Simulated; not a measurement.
**Dielectric response of SiC (10-10) films**

How well do thin wurtzite SiC (10-10) films screen a perpendicular field?

Method: plane-wave DFT, PBEsol, built-in PAW, in the first sound run; inputs show where later runs differ.

Most raw output is cut from this account.

## (1) Set-up

The cell holds 12 atoms: 6 Si and 6 C. Cell: a = 3.080 Å, b = 5.050 Å, c = 24.224 Å, α = 90.0°, β = 90.0°, γ = 90.0°. It derives from SiC (wurtzite SiC). Vacuum lies along c.

## (2) Relaxing the film, 12 atoms, units 3

The structure is relaxed first, because levels and dipoles at a surface follow the positions of the outer atoms.

input.yaml

```yaml
crystal:
  lattice:
    - [3.08, 0.0, 0.0]
    - [0.0, 5.05, 0.0]
    - [0.0, 0.0, 24.2238359019]
  atoms:
    - { symbol: Si, position: [0.0, 0.0, 0.3715348814] }
    - { symbol: C, position: [0.0, 0.375, 0.3715348814] }
    - { symbol: Si, position: [0.5, 0.5, 0.408239201] }
    - { symbol: C, position: [0.5, 0.875, 0.408239201] }
    - { symbol: Si, position: [0.5, 0.0, 0.4816478402] }
    - { symbol: C, position: [0.5, 0.375, 0.4816478402] }
    - { symbol: Si, position: [0.0, 0.5, 0.5183521598] }
    - { symbol: C, position: [0.0, 0.875, 0.5183521598] }
    - { symbol: Si, position: [0.0, 0.0, 0.591760799] }
    - { symbol: C, position: [0.0, 0.375, 0.591760799] }
    - { symbol: Si, position: [0.5, 0.5, 0.6284651186] }
    - { symbol: C, position: [0.5, 0.875, 0.6284651186] }
kpoints:
  mp_grid: { grid: [8, 6, 1] }
hamiltonian:
  xc: pbesol
scf:
  occupations: { method: fixed }
  convergence: { dr2_threshold: 1.0e-09 }
efield:
  axis: 3
  dipole_correction: true
  ramp_position: 0.97
  ramp_width: 0.06
relax:
  f_tol: 0.003
  max_steps: 100
output:
  write_potential: true
  write_density: true
  volumetric_format: npy
```

Command:

```console
$ dft run input.yaml --threads 4 --pin off --max-ram 16384MiB --backend cpu --events-out ev --progress --plain --runs-dir out
```

It took 45 s on 4 threads of Arm Neoverse V1, shared host; peak memory 0.76 GiB; 2.9 min of CPU time.

The steps of the relaxation:

| step | energy less that of the first step (eV) | largest force component (eV/Å) |
| --- | --- | --- |
| 1 | 0.0000 | 2.3498 |
| 2 | -0.9243 | 1.6565 |
| 3 | -1.1998 | 2.2245 |
| 4 | -1.3362 | 0.1368 |
| 5 | -1.3395 | 0.0488 |
| 6 | -1.3400 | 0.0080 |
| 7 | -1.3401 | 0.0024 |

The run keeps the 2 symmetry operations that it works with, so distortions that break them were not tested.

The atoms that moved most (Å):

| atom | dx | dy | dz | length |
| --- | --- | --- | --- | --- |
| Si1 | 0.000 | 0.118 | 0.266 | 0.292 |
| Si11 | 0.000 | 0.118 | -0.266 | 0.292 |
| C12 | 0.000 | -0.050 | -0.095 | 0.107 |
| C2 | 0.000 | -0.050 | 0.095 | 0.107 |
| Si9 | 0.000 | -0.043 | 0.068 | 0.081 |
| Si3 | 0.000 | -0.043 | -0.068 | 0.081 |
| C10 | 0.000 | -0.051 | 0.035 | 0.062 |
| C4 | 0.000 | -0.051 | -0.035 | 0.062 |

This step gave:

* gap on the k-mesh: 1.401 eV
* dipole along the normal: -3.83e-6 e·Å
* ionisation energy, upper face: 5.470 eV
* electron affinity, upper face: 4.069 eV

Running mean over 2.667 Å of the planar mean; the ramp of the sawtooth is left out. The electron's electrostatic potential energy less the highest filled level by z:

| z (Å) | electron's electrostatic potential energy less the highest filled level (eV) |
| --- | --- |
| 3.0 | 5.47 |
| 3.5 | 5.47 |
| 4.0 | 5.47 |
| 4.5 | 5.47 |
| 5.0 | 5.47 |
| 5.5 | 5.46 |
| 6.0 | 5.44 |
| 6.5 | 5.35 |
| 7.0 | 5.00 |
| 7.5 | 3.60 |
| 8.0 | 0.366 |
| 8.5 | -3.60 |
| 9.0 | -6.47 |
| 9.5 | -7.58 |
| 10.0 | -8.26 |
| 10.5 | -8.62 |
| 11.0 | -8.16 |
| 11.5 | -7.83 |
| 12.0 | -7.83 |
| 12.5 | -7.82 |
| 13.0 | -7.94 |
| 13.5 | -8.48 |
| 14.0 | -8.52 |
| 14.5 | -7.87 |
| 15.0 | -7.11 |
| 15.5 | -5.11 |
| 16.0 | -1.42 |
| 16.5 | 2.34 |
| 17.0 | 4.58 |
| 17.5 | 5.25 |
| 18.0 | 5.42 |
| 18.5 | 5.46 |
| 19.0 | 5.47 |
| 19.5 | 5.47 |
| 20.0 | 5.47 |
| 20.5 | 5.47 |
| 21.0 | 5.47 |

The relaxation took 7 steps and lowered the energy by 1.3 eV; the largest force on the free atoms ends at 0.0024 eV/Å.

The gap is 1.40 eV, with the valence edge 5.47 eV and the conduction edge 4.07 eV under the upper vacuum level.

## (3) The relaxed film, single point, 12 atoms, units 3

The film was relaxed beforehand; a single point on the relaxed positions gives its levels and potential.

input.yaml

```yaml
crystal:
  lattice:
    - [3.08, 0.0, 0.0]
    - [0.0, 5.05, 0.0]
    - [0.0, 0.0, 24.2238359019]
  atoms:
    - { symbol: Si, position: [0.0, 0.0234270227, 0.3825358634] }
    - { symbol: C, position: [0.0, 0.3650246302, 0.3754421207] }
    - { symbol: Si, position: [0.5, 0.491438396, 0.4054174827] }
    - { symbol: C, position: [0.5, 0.8648297993, 0.4067843113] }
    - { symbol: Si, position: [0.5, 0.0029343909, 0.4827650819] }
    - { symbol: C, position: [0.5, 0.3773458259, 0.4821292661] }
    - { symbol: Si, position: [0.0, 0.5029343887, 0.5172349192] }
    - { symbol: C, position: [0.0, 0.8773458277, 0.5178707337] }
    - { symbol: Si, position: [0.0, -0.008561632, 0.594582515] }
    - { symbol: C, position: [0.0, 0.3648297674, 0.5932156895] }
    - { symbol: Si, position: [0.5, 0.5234269845, 0.6174641405] }
    - { symbol: C, position: [0.5, 0.8650245988, 0.624557876] }
kpoints:
  mp_grid: { grid: [8, 6, 1] }
hamiltonian:
  xc: pbesol
scf:
  occupations: { method: fixed }
  convergence: { dr2_threshold: 1.0e-09 }
efield:
  axis: 3
  dipole_correction: true
  ramp_position: 0.97
  ramp_width: 0.06
output:
  eigenvalues: true
  write_potential: true
  write_density: true
  volumetric_format: npy
```

Elapsed: 10 s, on 4 threads; peak memory 0.8 GiB; 39 s of CPU time.

This step gave:

```yaml
dipole_along_the_normal: -5.53e-6 e·Å
```

Running mean over 2.667 Å of the planar mean; the ramp of the sawtooth is left out. Table of electron's electrostatic potential energy less the highest filled level by z:

z (Å), electron's electrostatic potential energy less the highest filled level (eV) and a bar from the least value:
```
      3.0       5.47 ##############################
      3.5       5.47 ##############################
      4.0       5.47 ##############################
      4.5       5.47 ##############################
      5.0       5.47 ##############################
      5.5       5.46 ##############################
      6.0       5.44 ##############################
      6.5       5.35 ##############################
      7.0       5.00 #############################
      7.5       3.60 ##########################
      8.0       0.37 ###################
      8.5      -3.60 ###########
      9.0      -6.47 #####
      9.5      -7.58 ##
     10.0      -8.26 #
     10.5      -8.62 
     11.0      -8.16 #
     11.5      -7.83 ##
     12.0      -7.83 ##
     12.5      -7.82 ##
     13.0      -7.94 #
     13.5      -8.48 
     14.0      -8.52 
     14.5      -7.87 ##
     15.0      -7.11 ###
     15.5      -5.11 #######
     16.0      -1.42 ###############
     16.5       2.34 #######################
     17.0       4.58 ############################
     17.5       5.25 ##############################
     18.0       5.42 ##############################
     18.5       5.46 ##############################
     19.0       5.47 ##############################
     19.5       5.47 ##############################
     20.0       5.47 ##############################
     20.5       5.47 ##############################
     21.0       5.47 ##############################
```

The gap is 1.40 eV, with the valence edge 5.47 eV and the conduction edge 4.07 eV under the upper vacuum level.

## (4) Atoms held, 12 atoms, units 3, field 0.05 V/Å

A sawtooth potential applies the field, turning back in the middle of the vacuum. With the dipole correction the typed value is the field outside the slab. The induced dipole is small, so the SCF threshold is tight.

Changes to input.yaml since step 3:

```diff
@@ -24,3 +24,3 @@
   occupations: { method: fixed }
-  convergence: { dr2_threshold: 1.0e-09 }
+  convergence: { dr2_threshold: 1.0e-10 }
 efield:
@@ -30,4 +30,4 @@
   ramp_width: 0.06
+  amplitude: 0.05
 output:
-  eigenvalues: true
   write_potential: true
```

Wall time 12 s (4 threads); peak memory 0.78 GiB; 46 s of CPU time.

Numbers from this step:

- gap on the k-mesh: 1.386 eV
- dipole along the normal: 0.03344 e·Å

The dipole is 0.0334 e·Å, and the gap on the mesh 1.386 eV.

## (5) Atoms held, 12 atoms, units 3, field -0.05 V/Å

Changes to input.yaml since step 4:

```diff
@@ -30,3 +30,3 @@
   ramp_width: 0.06
-  amplitude: 0.05
+  amplitude: -0.05
 output:
```

Wall time 12 s (4 threads); peak memory 0.78 GiB; 46 s of CPU time.

The dipole is -0.0334 e·Å, and the gap on the mesh 1.386 eV.

## (6) Response with the atoms held, 12 atoms, units 3

This step: plane-wave DFT, PBEsol, built-in PAW; response to a field along the normal, atoms held.

The two fields give this film's response with the atoms held: the electronic part.

This step gave:

* equivalent conductor thickness p/(ε₀AE): 7.781 Å
* distance between the outer atoms: 6.035 Å
* thickness: 8.002 Å

Local field over the applied field, running mean. From the potentials at -0.05 and 0.05 V/Å; running mean over 2.667 Å, taken twice. The local field over applied field by z:

z (Å), local field over applied field and a bar:
```
     4.19      0.997 ##############################
     4.64      0.994 ##############################
     5.08      0.985 ##############################
     5.53      0.967 #############################
     5.83      0.945 ############################
     6.28      0.896 ###########################
     6.73      0.822 ########################
     7.18      0.724 #####################
     7.63      0.607 #################
     8.07      0.482 #############
     8.52      0.363 #########
     8.97      0.262 #####
     9.27      0.208 ####
     9.72      0.150 ##
    10.17      0.115 #
    10.62      0.100 
    11.07      0.097 
    11.51      0.097 
    11.96      0.098 
    12.26      0.098 
    12.71      0.097 
    13.16      0.097 
    13.61      0.100 
    14.06      0.115 #
    14.50      0.150 ##
    14.95      0.208 ####
    15.25      0.262 #####
    15.70      0.363 #########
    16.15      0.482 #############
    16.60      0.607 #################
    17.05      0.724 #####################
    17.50      0.822 ########################
    17.94      0.896 ###########################
    18.39      0.945 ############################
    18.69      0.967 #############################
    19.14      0.985 ##############################
    19.59      0.994 ##############################
    20.04      0.997 ##############################
```

Electrons, planar mean, per unit field. The induced electron density by z:

| z (Å) | induced electron density (e/Å³ per V/Å) |
| --- | --- |
| 4.19 | 3.4e-6 |
| 4.64 | 9.1e-6 |
| 5.08 | 2.4e-5 |
| 5.53 | 6.1e-5 |
| 5.83 | 1.1e-4 |
| 6.28 | 2.7e-4 |
| 6.73 | 6.1e-4 |
| 7.18 | 0.00131 |
| 7.63 | 0.00244 |
| 8.07 | 0.00336 |
| 8.52 | 0.00264 |
| 8.97 | 0.00104 |
| 9.27 | 6.6e-4 |
| 9.72 | -7.3e-4 |
| 10.17 | -7.2e-4 |
| 10.62 | -2.4e-4 |
| 11.07 | 1.1e-4 |
| 11.51 | 9.0e-4 |
| 11.96 | 7.1e-4 |
| 12.26 | -7.1e-4 |
| 12.71 | -9.0e-4 |
| 13.16 | -1.1e-4 |
| 13.61 | 2.4e-4 |
| 14.06 | 7.2e-4 |
| 14.50 | 7.3e-4 |
| 14.95 | -6.6e-4 |
| 15.25 | -0.00104 |
| 15.70 | -0.00264 |
| 16.15 | -0.00336 |
| 16.60 | -0.00244 |
| 17.05 | -0.00132 |
| 17.50 | -6.1e-4 |
| 17.94 | -2.7e-4 |
| 18.39 | -1.1e-4 |
| 18.69 | -6.1e-5 |
| 19.14 | -2.4e-5 |
| 19.59 | -9.1e-6 |
| 20.04 | -3.4e-6 |

By hand: between -0.05 and 0.05 V/Å the dipole changes by 0.06688 e·Å, a slope of 0.6688 e·Å²/V. A perfect conductor of thickness t has p = ε₀AEt, so t = 180.95 × 0.6688 / 15.554 = 7.78 Å (e/ε₀ = 180.95 V·Å, A in Å²).

The induced dipole is that of a conductor 7.78 Å thick.

## (7) Relaxing in the field, 12 atoms, field 0.05 V/Å

This step: plane-wave DFT, PBEsol, built-in PAW.

Now the atoms may follow the field. A weak field makes forces of meV/Å to tens of meV/Å, so the force tolerance is set well below the usual one.

Changes to input.yaml since step 5:

```diff
@@ -30,3 +30,6 @@
   ramp_width: 0.06
-  amplitude: -0.05
+  amplitude: 0.05
+relax:
+  f_tol: 0.0006
+  max_steps: 70
 output:
```

The job ended after 25 s (4 threads; peak memory 0.74 GiB; 97 s of CPU time).

Hardly anything moved in the relaxation; the energy changed by under 0.2 meV an atom.

This step gave:

```
gap on the k-mesh       : 1.393 eV
dipole along the normal : 0.03483 e·Å
```

The relaxation took 4 steps and lowered the energy by 3.5e-5 eV; the largest force on the free atoms ends at 3.0e-4 eV/Å.

The dipole is 0.0348 e·Å, and the gap on the mesh 1.393 eV.

## (8) Relaxing in the field, 12 atoms, field -0.05 V/Å

The opposite sign, again from the field-free geometry; the difference of the two cancels what relaxes without a field.

Changes to input.yaml since step 7:

```diff
@@ -30,3 +30,3 @@
   ramp_width: 0.06
-  amplitude: 0.05
+  amplitude: -0.05
 relax:
```

Run time: 25 s. Hardware: 4 threads; peak memory 0.73 GiB.

Hardly anything moved in the relaxation; the energy changed by under 0.2 meV an atom.

The relaxation took 4 steps and lowered the energy by 3.5e-5 eV; the largest force on the free atoms ends at 3.0e-4 eV/Å.

The dipole is -0.0348 e·Å, and the gap on the mesh 1.393 eV.

## (9) Response with the atoms relaxed, 12 atoms, units 3

This step: plane-wave DFT, PBEsol, built-in PAW; response to a field along the normal, atoms relaxed.

The two relaxed runs give the static response.

Numbers from this step:

- equivalent conductor thickness p/(ε₀AE): 8.105 Å
- distance between the outer atoms: 6.034 Å

Local field over the applied field, running mean. From the potentials at -0.05 and 0.05 V/Å; running mean over 2.667 Å, taken twice. Table of local field over applied field by z:

z (Å), local field over applied field and a bar:
```
      4.5      0.995 ##############################
      5.0      0.988 ##############################
      5.5      0.970 #############################
      6.0      0.930 ############################
      6.5      0.864 ##########################
      7.0      0.767 #######################
      7.5      0.630 ##################
      8.0      0.479 #############
      8.5      0.338 #########
      9.0      0.221 #####
      9.5      0.126 ##
     10.0      0.081 #
     10.5      0.066 
     11.0      0.060 
     11.5      0.060 
     12.0      0.065 
     12.5      0.062 
     13.0      0.059 
     13.5      0.063 
     14.0      0.073 
     14.5      0.098 #
     15.0      0.175 ####
     15.5      0.283 #######
     16.0      0.413 ###########
     16.5      0.563 ################
     17.0      0.709 #####################
     17.5      0.826 #########################
     18.0      0.903 ###########################
     18.5      0.955 #############################
     19.0      0.982 #############################
     19.5      0.993 ##############################
     20.0      0.997 ##############################
```

The induced dipole is that of a conductor 8.10 Å thick.

## (10) Relaxation, 16 atoms, units 4

This step: plane-wave DFT, PBEsol, built-in PAW.

System of this step: SiC (10-10), 4 units. The cell holds 16 atoms: 8 Si and 8 C. Cell: a = 3.080 Å, b = 5.050 Å, c = 26.891 Å, α = 90.0°, β = 90.0°, γ = 90.0°. It derives from SiC (wurtzite SiC). Vacuum lies along c.

The next thickness, treated alike, so that differences show the interior and the faces cancel.

input.yaml

```yaml
crystal:
  lattice:
    - [3.08, 0.0, 0.0]
    - [0.0, 5.05, 0.0]
    - [0.0, 0.0, 26.8911941455]
  atoms:
    - { symbol: Si, position: [0.0, 0.0, 0.3346820506] }
    - { symbol: C, position: [0.0, 0.375, 0.3346820506] }
    - { symbol: Si, position: [0.5, 0.5, 0.3677456405] }
    - { symbol: C, position: [0.5, 0.875, 0.3677456405] }
    - { symbol: Si, position: [0.5, 0.0, 0.4338728202] }
    - { symbol: C, position: [0.5, 0.375, 0.4338728202] }
    - { symbol: Si, position: [0.0, 0.5, 0.4669364101] }
    - { symbol: C, position: [0.0, 0.875, 0.4669364101] }
    - { symbol: Si, position: [0.0, 0.0, 0.5330635899] }
    - { symbol: C, position: [0.0, 0.375, 0.5330635899] }
    - { symbol: Si, position: [0.5, 0.5, 0.5661271798] }
    - { symbol: C, position: [0.5, 0.875, 0.5661271798] }
    - { symbol: Si, position: [0.5, 0.0, 0.6322543595] }
    - { symbol: C, position: [0.5, 0.375, 0.6322543595] }
    - { symbol: Si, position: [0.0, 0.5, 0.6653179494] }
    - { symbol: C, position: [0.0, 0.875, 0.6653179494] }
kpoints:
  mp_grid: { grid: [8, 6, 1] }
hamiltonian:
  xc: pbesol
scf:
  occupations: { method: fixed }
  convergence: { dr2_threshold: 1.0e-09 }
efield:
  axis: 3
  dipole_correction: true
  ramp_position: 0.97
  ramp_width: 0.06
relax:
  f_tol: 0.003
  max_steps: 100
output:
  write_potential: true
  write_density: true
  volumetric_format: npy
```

Wall time 69 s (4 threads); peak memory 0.9 GiB; 4.5 min of CPU time.

Step by step:

| step | energy less that of the first step (eV) | largest force component (eV/Å) |
| --- | --- | --- |
| 1 | 0.0000 | 2.3226 |
| 2 | -0.9132 | 1.6699 |
| 3 | -1.1726 | 2.2086 |
| 4 | -1.2877 | 0.5778 |
| 5 | -1.3096 | 0.0479 |
| 6 | -1.3102 | 0.0069 |
| 7 | -1.3102 | 0.0009 |

The run keeps the 2 symmetry operations that it works with, so distortions that break them were not tested.

The atoms that moved most (Å):

| atom | dx | dy | dz | length |
| --- | --- | --- | --- | --- |
| Si1 | 0.000 | 0.114 | 0.263 | 0.286 |
| Si15 | 0.000 | 0.114 | -0.263 | 0.286 |
| C16 | 0.000 | -0.055 | -0.096 | 0.111 |
| C2 | 0.000 | -0.055 | 0.096 | 0.111 |
| Si13 | 0.000 | -0.050 | 0.060 | 0.078 |
| Si3 | 0.000 | -0.050 | -0.060 | 0.078 |
| C4 | 0.000 | -0.055 | -0.029 | 0.062 |
| C14 | 0.000 | -0.055 | 0.029 | 0.062 |

Final coordinates:

```cif
data_structure
_symmetry_space_group_name_H-M 'P 1'
_symmetry_Int_Tables_number 1
_cell_length_a 3.0800
_cell_length_b 5.0500
_cell_length_c 26.8912
_cell_angle_alpha 90.000
_cell_angle_beta 90.000
_cell_angle_gamma 90.000
_cell_volume 418.27
loop_
_atom_site_label
_atom_site_type_symbol
_atom_site_fract_x
_atom_site_fract_y
_atom_site_fract_z
_atom_site_occupancy
Si1 Si 0.00000 0.02256 0.34446 1
C2 C 0.00000 0.36414 0.33827 1
Si3 Si 0.50000 0.49011 0.36553 1
C4 C 0.50000 0.86411 0.36666 1
Si5 Si 0.50000 0.00436 0.43463 1
C6 C 0.50000 0.37797 0.43431 1
Si7 Si 0.00000 0.50023 0.46674 1
C8 C 0.00000 0.87653 0.46655 1
Si9 Si 0.00000 0.00023 0.53326 1
C10 C 0.00000 0.37653 0.53345 1
Si11 Si 0.50000 0.50436 0.56537 1
C12 C 0.50000 0.87797 0.56569 1
Si13 Si 0.50000 0.99011 0.63447 1
C14 C 0.50000 0.36411 0.63334 1
Si15 Si 0.00000 0.52256 0.65554 1
C16 C 0.00000 0.86414 0.66173 1
```

The relaxation took 7 steps and lowered the energy by 1.3 eV; the largest force on the free atoms ends at 8.8e-4 eV/Å.

The gap is 1.45 eV, with the valence edge 5.58 eV and the conduction edge 4.13 eV under the upper vacuum level.

## (11) Single point on the relaxed film, 16 atoms, units 4

input.yaml

```yaml
crystal:
  lattice:
    - [3.08, 0.0, 0.0]
    - [0.0, 5.05, 0.0]
    - [0.0, 0.0, 26.8911941455]
  atoms:
    - { symbol: Si, position: [0.0, 0.0225644191, 0.3444563273] }
    - { symbol: C, position: [0.0, 0.3641384552, 0.3382700233] }
    - { symbol: Si, position: [0.5, 0.4901061875, 0.3655329698] }
    - { symbol: C, position: [0.5, 0.8641081592, 0.3666588155] }
    - { symbol: Si, position: [0.5, 0.0043581638, 0.4346322469] }
    - { symbol: C, position: [0.5, 0.3779693893, 0.4343142631] }
    - { symbol: Si, position: [0.0, 0.500226011, 0.4667360285] }
    - { symbol: C, position: [0.0, 0.8765292297, 0.466553545] }
    - { symbol: Si, position: [0.0, 0.0002260117, 0.5332639725] }
    - { symbol: C, position: [0.0, 0.3765292308, 0.533446454] }
    - { symbol: Si, position: [0.5, 0.5043581624, 0.5653677544] }
    - { symbol: C, position: [0.5, 0.8779693861, 0.5656857355] }
    - { symbol: Si, position: [0.5, -0.0098938138, 0.6344670312] }
    - { symbol: C, position: [0.5, 0.3641081563, 0.6333411828] }
    - { symbol: Si, position: [0.0, 0.5225644065, 0.6555436746] }
    - { symbol: C, position: [0.0, 0.8641384453, 0.6617299756] }
kpoints:
  mp_grid: { grid: [8, 6, 1] }
hamiltonian:
  xc: pbesol
scf:
  occupations: { method: fixed }
  convergence: { dr2_threshold: 1.0e-09 }
efield:
  axis: 3
  dipole_correction: true
  ramp_position: 0.97
  ramp_width: 0.06
output:
  eigenvalues: true
  write_potential: true
  write_density: true
  volumetric_format: npy
  elf: true
```

The job ended after 17 s (4 threads; peak memory 0.98 GiB).

The gap is 1.45 eV, with the valence edge 5.58 eV and the conduction edge 4.13 eV under the upper vacuum level.

(Continued in part 2 of 3.)

[Logs are printed without paths, hosts, clocks, repeated set-up lines and the standing remarks that a program may print on its own settings, such as how far it seeks lower states.]

[Hosts, paths, dates, database ids (printed as entryN), source tags and the programs' standing remarks are cut or masked in the printed files.]

[Maps of the electrostatic potential energy from the program leave out the sawtooth potential of an applied field or a dipole correction, so their vacuum need not be flat; planar profiles and work functions include it.]
